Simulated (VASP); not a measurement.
# BN (F-43m) in VASP: notebook

The runs below take BN through single point, relaxation of cell and atoms, with PBE.

Program: VASP 6.6.1. These are calculated values, not measurements. Logs are shortened: lines on timing, memory, paths and dates and some standing lists are left out, and cuts for length are marked.

**Experimental background.**

From a printed reference work, monograph, for a bulk crystal of BN at 300 K: band gap 6.4 eV (indirect).

The results are compared with them further down.

## 1. The cell of the first run

Symmetry: F-43m, No. 216, cubic system. Conventional cell: a = 3.551 Å, b = 3.551 Å, c = 3.551 Å, α = 90.00°, β = 90.00°, γ = 90.00°. Within 2.0 Å of B (site symmetry -43m) lie 4 N at 1.54 Å. Within 2.0 Å of N (site symmetry -43m) lie 4 B at 1.54 Å.

## 2. Single point, PBE (5.60 Å³/atom)

The input, INCAR:

```
SYSTEM = BN
ALGO = Normal ; EDIFF = 1E-6
ENCUT = 600 ; GGA = PE
GGA_COMPAT = .FALSE. ; ISIF = 2
ISMEAR = 0 ; LASPH = .TRUE.
LCHARG = .FALSE. ; LREAL = .FALSE.
LWAVE = .FALSE. ; NBANDS = 11
NELM = 120 ; PREC = Accurate
SIGMA = 0.02
```

The input, KPOINTS:

```
k-points
0
G
  12 12 12
  0 0 0
```

The input, POSCAR:

```
BN
1.0
    0.0000000000      1.7755905074      1.7755905074
    1.7755905074      0.0000000000      1.7755905074
    1.7755905074      1.7755905074      0.0000000000
B N
1 1
Direct
    0.0000000000      0.0000000000      0.0000000000
    0.2500000000      0.2500000000      0.2500000000
```

Potentials or basis: VASP PAW PBE potentials, release 64 (B, N).

On the command line:

```
cat potpaw_PBE.64/B/POTCAR potpaw_PBE.64/N/POTCAR > POTCAR
mpirun -np 1 vasp_std > vasp.out
```

OUTCAR:

```text
SYSTEM = BN
   EDIFF = 1E-6
   ENCUT = 600
   GGA = PE
   ISIF = 2
   ISMEAR = 0
   LASPH = .TRUE.
   LREAL = .FALSE.
   NELM = 120
   PREC = Accurate

 ion  position               nearest neighbor table
   1  0.000  0.000  0.000-   2 1.54   2 1.54   2 1.54   2 1.54
   2  0.250  0.250  0.250-   1 1.54   1 1.54   1 1.54   1 1.54

  LATTYP: Found a face centered cubic cell.
 ALAT       =     3.5511810148

  Lattice vectors:

 A1 = (   0.0000000000,   1.7755905074,   1.7755905074)
 A2 = (   1.7755905074,   0.0000000000,   1.7755905074)
 A3 = (   1.7755905074,   1.7755905074,   0.0000000000)

Analysis of symmetry for initial positions (statically):
=====================================================================
 Subroutine PRICEL returns:
 Original cell was already a primitive cell.

 Routine SETGRP: Setting up the symmetry group for a
 face centered cubic supercell.

 Subroutine GETGRP returns: Found 24 space group operations
 (whereof 24 operations were pure point group operations)
 out of a pool of 48 trial point group operations.

The static configuration has the point symmetry T_d .

Analysis of symmetry for dynamics (positions and initial velocities):
=====================================================================
 Subroutine PRICEL returns:
 Original cell was already a primitive cell.

 Routine SETGRP: Setting up the symmetry group for a
 face centered cubic supercell.

 Subroutine GETGRP returns: Found 24 space group operations
 (whereof 24 operations were pure point group operations)
 out of a pool of 48 trial point group operations.

The dynamic configuration has the point symmetry T_d .

 Subroutine INISYM returns: Found 24 space group operations
 (whereof 24 operations are pure point group operations),
 and found     1 'primitive' translations

----------------------------------------------------------------------------------------

                                     Primitive cell

  volume of cell :      11.1959

  direct lattice vectors                    reciprocal lattice vectors
     0.000000000  1.775590507  1.775590507    -0.281596459  0.281596459  0.281596459
     1.775590507  0.000000000  1.775590507     0.281596459 -0.281596459  0.281596459
     1.775590507  1.775590507  0.000000000     0.281596459  0.281596459 -0.281596459

  length of vectors
     2.511064177  2.511064177  2.511064177     0.487739375  0.487739375  0.487739375

  position of ions in fractional coordinates (direct lattice)
     0.000000000  0.000000000  0.000000000
     0.250000000  0.250000000  0.250000000

  ion indices of the primitive-cell ions
   primitive index   ion index
                 1           1
                 2           2

----------------------------------------------------------------------------------------

 KPOINTS: k-points

Automatic generation of k-mesh.
 Grid dimensions read from file:
 generate k-points for:   12   12   12

 Generating k-lattice:

  Cartesian coordinates                     Fractional coordinates (reciprocal lattice)
    -0.023466372  0.023466372  0.023466372     0.083333333  0.000000000  0.000000000
     0.023466372 -0.023466372  0.023466372     0.000000000  0.083333333  0.000000000
     0.023466372  0.023466372 -0.023466372     0.000000000  0.000000000  0.083333333

  Length of vectors
     0.040644948  0.040644948  0.040644948

  Shift w.r.t. Gamma in fractional coordinates (k-lattice)
     0.000000000  0.000000000  0.000000000

 Subroutine IBZKPT returns following result:
 ===========================================

 Found     72 irreducible k-points:

 Following reciprocal coordinates:
            Coordinates               Weight
  0.000000  0.000000  0.000000      1.000000
  0.083333  0.000000  0.000000      8.000000
  0.166667  0.000000  0.000000      8.000000
  0.250000  0.000000  0.000000      8.000000
  0.333333  0.000000  0.000000      8.000000
  0.416667  0.000000  0.000000      8.000000
[... 16 lines left out ...]
  0.500000  0.166667  0.000000     24.000000
 -0.416667  0.166667  0.000000     24.000000
 [... further k-points ...]
   k-points           NKPTS =     72   k-points in BZ     NKDIM =     72   number of bands    NBANDS=     11
   number of dos      NEDOS =    301   number of ions     NIONS =      2
   total plane-waves  NPLWV =   8000
   dimension x,y,z NGX =    20 NGY =   20 NGZ =   20
   dimension x,y,z NGXF=    40 NGYF=   40 NGZF=   40
   ions per type =               1   1
   NGX,Y,Z   is equivalent  to a cutoff of  13.24, 13.24, 13.24 a.u.
   NGXF,Y,Z  is equivalent  to a cutoff of  26.48, 26.48, 26.48 a.u.
 SYSTEM =  BN
   PREC   = accura    normal or accurate (medium, high low for compatibility)
   ISTART =      0    job   : 0-new  1-cont  2-samecut
   ICHARG =      2    charge: 1-file 2-atom 10-const
   ISPIN  =      1    spin polarized calculation?
   LNONCOLLINEAR =      F non collinear calculations
   LSORBIT =      F    spin-orbit coupling
   LASPH  =      T    aspherical Exc in radial PAW
   ENCUT  =  600.0 eV  44.10 Ry    6.64 a.u.   5.02  5.02  5.02*2*pi/ulx,y,z
   NELM   =    120;   NELMIN=  2; NELMDL= -5     # of ELM steps
   EDIFF  = 0.1E-05   stopping-criterion for ELM
   LREAL  =      F    real-space projection
   EDIFFG = 0.1E-04   stopping-criterion for IOM
   NSW    =      0    number of steps for IOM
   IBRION =     -1    ionic relax: 0-MD 1-quasi-New 2-CG
   NFREE  =      0    steps in history (QN), initial steepest desc. (CG)
   ISIF   =      2    stress and relaxation
   ISYM   =      2    0-nonsym 1-usesym 2-fastsym
   POTIM  = 0.5000    time-step for ionic-motion
   TEBEG  =    0.0;   TEEND  =   0.0 temperature during run
   PSTRESS=    0.0 pullay stress
   NELECT =       8.0000    total number of electrons
   NUPDOWN=      -1.0000    fix difference up-down
   EMIN   =  10.00;   EMAX   =-10.00  energy-range for DOS
   EFERMI =   0.00;   METHOD = LEGACY
   ISMEAR =     0;   SIGMA  =   0.02  broadening in eV -4-tet -1-fermi 0-gaus
   EFERMI_NEDOS =   21; number of points for ismear=-14 and -15
   IALGO  =     38    algorithm
   IMIX   =      4    mixing-type and parameters
     AMIX     =   0.40;   BMIX     =  1.00
     AMIX_MAG =   1.60;   BMIX_MAG =  1.00
  volume/ion in A,a.u.               =       5.60        37.78
  Fermi-wavevector in a.u.,A,eV,Ry     =   1.463587  2.765779 29.144880  2.142088
  Thomas-Fermi vector in A             =   2.579665
   LORBIT       =      0    0 simple, 1 ext, 2 COOP (PROOUT), +10 PAW based schemes
   GGA     = PE    functional components
   LHFCALC =     F    Hartree Fock is set to
   AEXX    =    0.0000 exact exchange contribution
   IVDW    =     0    specifies the selected vdW correction
   LEPSILON=     F    determine dielectric tensor
   LRPA    =     F    only Hartree local field effects (RPA)
 non-spin polarized calculation
 Gauss-broadening in eV      SIGMA  =   0.02
  energy-cutoff  :      600.00
  volume of cell :       11.20
 maximum number of plane-waves:       388
   NGX =  9   NGY =  9   NGZ =  9

 number of electron       7.9999998 magnetization

 Free energy of the ion-electron system (eV)
  ---------------------------------------------------
  ext. energy  EPLUGINS =         0.00000000
  ---------------------------------------------------
  free energy    TOTEN  =       -17.39812691 eV

  energy without entropy =      -17.39812691  energy(sigma->0) =      -17.39812691

 E-fermi :   8.1732     XC(G=0): -13.0880

 val. band max:        8.0756769570   @ k =   0.0000   0.0000   0.0000
 cond. band min:      12.5891599462   @ k =   0.5000   0.5000   0.0000
 fundamental gap:      4.5134829892
 Fermi energy:         8.1731500627

 k-point     1 :       0.0000    0.0000    0.0000
  band No.  band energies     occupation
      1     -12.7761      2.00000
      2       8.0757      2.00000
      3       8.0757      2.00000
      4       8.0757      2.00000
      5      17.1503      0.00000
      6      17.1503      0.00000
      7      17.1503      0.00000
      8      19.3087      0.00000
      9      33.8472      0.00000
     10      36.5037      0.00000
     11      36.5037      0.00000

 k-point     2 :       0.0833    0.0000    0.0000
  band No.  band energies     occupation
      1     -12.5999      2.00000
      2       7.1296      2.00000
      3       7.8838      2.00000
      4       7.8838      2.00000
      5      17.4327      0.00000
      6      17.4413      0.00000
      7      17.4413      0.00000
      8      19.8324      0.00000
      9      33.5073      0.00000
     10      34.1973      0.00000
     11      34.1973      0.00000

 k-point     3 :       0.1667    0.0000    0.0000
  band No.  band energies     occupation
      1     -12.0768      2.00000
      2       4.9486      2.00000
      3       7.4186      2.00000
      4       7.4186      2.00000
      5      17.8788      0.00000
      6      18.1133      0.00000
      7      18.1133      0.00000
      8      21.0959      0.00000
      9      32.5816      0.00000
     10      32.5816      0.00000
     11      32.7796      0.00000

 k-point     4 :       0.2500    0.0000    0.0000
  band No.  band energies     occupation
      1     -11.2294      2.00000
      2       2.3806      2.00000
      3       6.8839      2.00000
      4       6.8839      2.00000
      5      18.2844      0.00000
      6      18.7435      0.00000
      7      18.7435      0.00000
      8      22.3670      0.00000
      9      32.1847      0.00000
     10      32.1847      0.00000
     11      32.2075      0.00000
[... 239 lines left out ...]
 k-point    22 :       0.4167    0.1667    0.0000
  band No.  band energies     occupation
      1      -9.1701      2.00000
      2      -0.4389      2.00000
      3       4.8105      2.00000
      4       4.9529      2.00000
      5      16.8439      0.00000
      6      21.1159      0.00000
      7      21.4173      0.00000
      8      22.4196      0.00000
      9      29.1355      0.00000
     10      35.3479      0.00000
     11      37.3063      0.00000

 k-point    23 :       0.5000    0.1667    0.0000
  band No.  band energies     occupation
      1      -8.1245      2.00000
      2      -2.0990      2.00000
      3       4.1946      2.00000
      4       5.0322      2.00000
      5      17.1906      0.00000
      6      21.0965      0.00000
      7      21.1426      0.00000
      8      23.7971      0.00000
      9      29.5130      0.00000
     10      35.5650      0.00000
     11      36.5099      0.00000

 k-point    24 :      -0.4167    0.1667    0.0000
  band No.  band energies     occupation
      1      -7.9196      2.00000
      2      -2.3918      2.00000
      3       3.7695      2.00000
      4       5.3663      2.00000
      5      17.6534      0.00000
      6      20.7228      0.00000
      7      20.9638      0.00000
      8      24.4724      0.00000
      9      29.8073      0.00000
     10      34.0986      0.00000
     11      35.8535      0.00000

 [... further k-points ...]
[... 5 lines left out ...]
  --------------------------------------------------------------------------------------
  -------------------------------------------------------------------------------------
  Total        1.7965870      1.7965870      1.7965870      0.0000000     -0.0000000      0.0000000
  in kB      257.0990114    257.0990114    257.0990114      0.0000000     -0.0000000      0.0000000
  external PRESSURE =     257.0990114 kB  Pullay stress =       0.0000000 kB

 VOLUME and BASIS-vectors are now :
 -----------------------------------------------------------------------------
  energy-cutoff  :      600.00
  volume of cell :       11.20
      direct lattice vectors                 reciprocal lattice vectors
     0.000000000  1.775590507  1.775590507    -0.281596459  0.281596459  0.281596459
     1.775590507  0.000000000  1.775590507     0.281596459 -0.281596459  0.281596459
     1.775590507  1.775590507  0.000000000     0.281596459  0.281596459 -0.281596459

 POSITION                                       TOTAL-FORCE (eV/Angst)
 -----------------------------------------------------------------------------------
      0.00000      0.00000      0.00000        -0.000000     -0.000000     -0.000000
      0.88780      0.88780      0.88780         0.000000      0.000000      0.000000
 -----------------------------------------------------------------------------------
    total drift:                                0.000000      0.000000      0.000000

  FREE ENERGIE OF THE ION-ELECTRON SYSTEM (eV)
  ---------------------------------------------------
  free  energy   TOTEN  =       -17.3981269109 eV

  energy  without entropy=      -17.3981269109  energy(sigma->0) =      -17.39812691
```

Wall time 8.2 s (1 thread of Intel Xeon 8481C, shared host); peak memory 0.13 GiB.

What came out:

```yaml
Free_energy: -17.3981 eV
Pressure: 25.7 GPa
Band_gap_on_the_k_mesh: 4.51 eV (least direct gap 9.07 eV)
```

Levels at points of the mesh, in eV from the valence-band top:
| k point | band 2 | band 3 | band 4 | band 5 | band 6 | band 7 |
| --- | --- | --- | --- | --- | --- | --- |
| (0.00, 0.00, 0.00) | 0.00 | 0.00 | 0.00 | 9.07 | 9.07 | 9.07 |
| (0.50, 0.00, 0.00) | -11.19 | -2.04 | -2.04 | 10.85 | 11.00 | 11.00 |
| (0.50, 0.50, 0.00) | -9.27 | -5.17 | -5.17 | 4.51 | 9.53 | 18.75 |

Caveat: the cell stands under pressure.

## 3. Relaxation of cell and atoms, PBE

This run uses another cell than the first one, of 5.91 Å³/atom.

The input, INCAR:

```
SYSTEM = BN
PREC = Accurate
ENCUT = 600
EDIFF = 1E-7
ISMEAR = 0
SIGMA = 0.02
LREAL = .False.
LASPH = .True.
NELM = 120
ALGO = Normal
ISIF = 3
LWAVE = .False.
LCHARG = .False.
GGA = PE
IBRION = 2
NSW = 100
EDIFFG = -0.002
GGA_COMPAT = .False.
NELMIN = 4
```

The input, KPOINTS:

```
regular mesh
0
Gamma
  12 12 12
  0 0 0
```

The input, POSCAR:

```
BN
1.0
    0.0000000000      1.8075000000      1.8075000000
    1.8075000000      0.0000000000      1.8075000000
    1.8075000000      1.8075000000      0.0000000000
B N
1 1
Direct
    0.0000000000      0.0000000000      0.0000000000
    0.2500000000      0.2500000000      0.2500000000
```

Potentials or basis: VASP PAW PBE potentials, release 64 (B, N).

On the command line:

```
cat potpaw_PBE.64/B/POTCAR potpaw_PBE.64/N/POTCAR > POTCAR
mpirun -np 1 vasp_std > vasp.out
```

Run time: 13 s. Hardware: 1 thread of Intel Xeon 8481C, shared host; peak memory 0.12 GiB.

The run converged. Its results:

```yaml
Free_energy: -17.4543 eV
Relaxed_volume: 5.95 Å³/atom
Relaxed_cell: a = 2.563 Å, b = 2.563 Å, c = 2.563 Å, α = 60.00°, β = 60.00°, γ = 60.00°
Space_group_after_relaxing_to_0.1_Å: F-43m (No. 216)
Energy_gained_by_relaxing: 0.4 meV/atom
Ionic_steps: 3
Pressure_after_relaxing: 0.0 GPa
Band_gap_on_the_k_mesh: 4.45 eV (least direct gap 8.78 eV)
```

Step by step:
| step | energy change (eV) | largest force (eV/Å) | pressure (GPa) | volume (Å³) |
| --- | --- | --- | --- | --- |
| 1 | 0.0000 | 0.0000 | 3.01 | 11.81 |
| 2 | 0.0000 | 0.0000 | -2.96 | 12.00 |
| 3 | -0.0009 | 0.0000 | 0.01 | 11.90 |

Final structure:
```
CELL_PARAMETERS angstrom
0.00000 1.81229 1.81229
1.81229 0.00000 1.81229
1.81229 1.81229 0.00000
ATOMIC_POSITIONS crystal
B 0.00000 0.00000 0.00000
N 0.25000 0.25000 0.25000
```

Levels at points of the mesh, in eV from the valence-band top:
```tsv
k point	band 1	band 2	band 3	band 4	band 5	band 6	band 7	band 8
(0.00, 0.00, 0.00)	-20.14	0.00	0.00	0.00	8.78	8.78	8.78	10.22
(0.50, 0.00, 0.00)	-15.96	-10.62	-1.93	-1.93	10.04	10.66	10.66	15.18
(0.50, 0.50, 0.00)	-14.61	-8.86	-4.86	-4.86	4.45	9.19	17.80	17.80
```

## 4. Single point, PBE

This run uses another cell than the first one, of 5.96 Å³/atom.

The input, INCAR:

```
PREC = Accurate
ENCUT = 600
EDIFF = 1E-6
ISMEAR = 0
SIGMA = 0.02
LREAL = F
LASPH = T
NELM = 120
ALGO = Normal
ISIF = 2
LWAVE = F
LCHARG = F
GGA = PE
NBANDS = 11
GGA_COMPAT = F
```

The input, KPOINTS:

```
Automatic mesh
0
Gamma
  12 12 12
```

The input, POSCAR:

```
BN
1.0
    0.0000000000      1.8125925751      1.8125925751
    1.8125925751      0.0000000000      1.8125925751
    1.8125925751      1.8125925751      0.0000000000
B N
1 1
Direct
    0.0000000000      0.0000000000      0.0000000000
    0.2500000000      0.2500000000      0.2500000000
```

On the command line:

```
cat potpaw_PBE.64/B/POTCAR potpaw_PBE.64/N/POTCAR > POTCAR
mpirun -np 1 vasp_std > vasp.out
```

It took 5.7 s on 1 thread of Intel Xeon 8481C, shared host; peak memory 0.13 GiB.

The run converged. Its results:

* Free energy: -17.4546 eV
* Pressure: -0.2 GPa
* Band gap on the k mesh: 4.45 eV (least direct gap 8.78 eV)

Levels at points of the mesh, in eV from the valence-band top:
```
           k point  band 1  band 2  band 3  band 4  band 5  band 6  band 7  band 8
(0.00, 0.00, 0.00)  -20.14    0.00    0.00    0.00    8.78    8.78    8.78   10.21
(0.50, 0.00, 0.00)  -15.96  -10.61   -1.92   -1.92   10.04   10.66   10.66   15.17
(0.50, 0.50, 0.00)  -14.60   -8.86   -4.86   -4.86    4.45    9.18   17.79   17.79
```

## 5. Single point, PBE (5.42 Å³/atom)

This run uses another cell than the first one, of 5.42 Å³/atom.

The input, INCAR:

```
SYSTEM = BN
PREC = Accurate ; ENCUT = 600
EDIFF = 1E-6 ; ISMEAR = 0
SIGMA = 0.02 ; LREAL = .FALSE.
LASPH = .TRUE. ; NELM = 120
ALGO = Normal ; ISIF = 2
LWAVE = .FALSE. ; LCHARG = .FALSE.
GGA = PE ; NBANDS = 11
GGA_COMPAT = .FALSE.
```

The input, KPOINTS:

```
Automatic mesh
0
G
  12 12 12
  0 0 0
```

The input, POSCAR:

```
BN
1.0
    0.0000000000      1.7564966565      1.7564966565
    1.7564966565      0.0000000000      1.7564966565
    1.7564966565      1.7564966565      0.0000000000
B N
1 1
Direct
    0.0000000000      0.0000000000      0.0000000000
    0.2500000000      0.2500000000      0.2500000000
```

On the command line:

```
cat potpaw_PBE.64/B/POTCAR potpaw_PBE.64/N/POTCAR > POTCAR
mpirun -np 1 vasp_std > vasp.out
```

It took 11 s on 1 thread of Intel Xeon 8481C, shared host; peak memory 0.12 GiB.

It converged, with:

```
Free energy            : -17.3222 eV
Pressure               : 41.7 GPa
Band gap on the k mesh : 4.55 eV (least direct gap 9.23 eV)
```

Levels at points of the mesh, in eV from the valence-band top:
```
           k point  band 1  band 2  band 3  band 4  band 5  band 6  band 7  band 8  band 9
(0.00, 0.00, 0.00)  -21.24    0.00    0.00    0.00    9.23    9.23    9.23   11.78   26.40
(0.50, 0.00, 0.00)  -16.60  -11.51   -2.11   -2.11   11.18   11.18   11.30   16.14   24.74
(0.50, 0.50, 0.00)  -15.12   -9.50   -5.34   -5.34    4.55    9.71   19.28   19.28   22.31
```

Caveat: the cell stands under pressure.

## 6. The runs side by side

```tsv
task	cell	gap on the mesh (eV)	pressure (GPa)
single point	a = 2.511 Å, angles 60.0°, 2 atoms	4.51	25.7
relaxation of cell and atoms	relaxed from a = 2.556 Å, angles 60.0°, 2 atoms	4.45	0.0
single point	a = 2.563 Å, angles 60.0°, 2 atoms	4.45	-0.2
single point	a = 2.484 Å, angles 60.0°, 2 atoms	4.55	41.7
```

Alike in all rows: level PBE; potentials or basis VASP PAW PBE potentials, release 64 (B, N); no spin polarisation; k mesh 12 × 12 × 12; cutoff (eV) 600; smearing gaussian 0.02 eV.

Caveats: the cell stands under pressure (at least some runs).

Total energies depend on the potentials used, so only differences within one code and one set of settings carry meaning.

## 7. Comparison with measurements

Step 4. A measured gap of BN is 6.4 eV (indirect; 300 K; a printed reference work, monograph); the calculated 4.45 eV misses it by -1.95 eV. The value is that of PBE on a finite k mesh, which can miss the band edges, without temperature or zero-point motion. Semilocal functionals fall short of measured gaps as a rule.
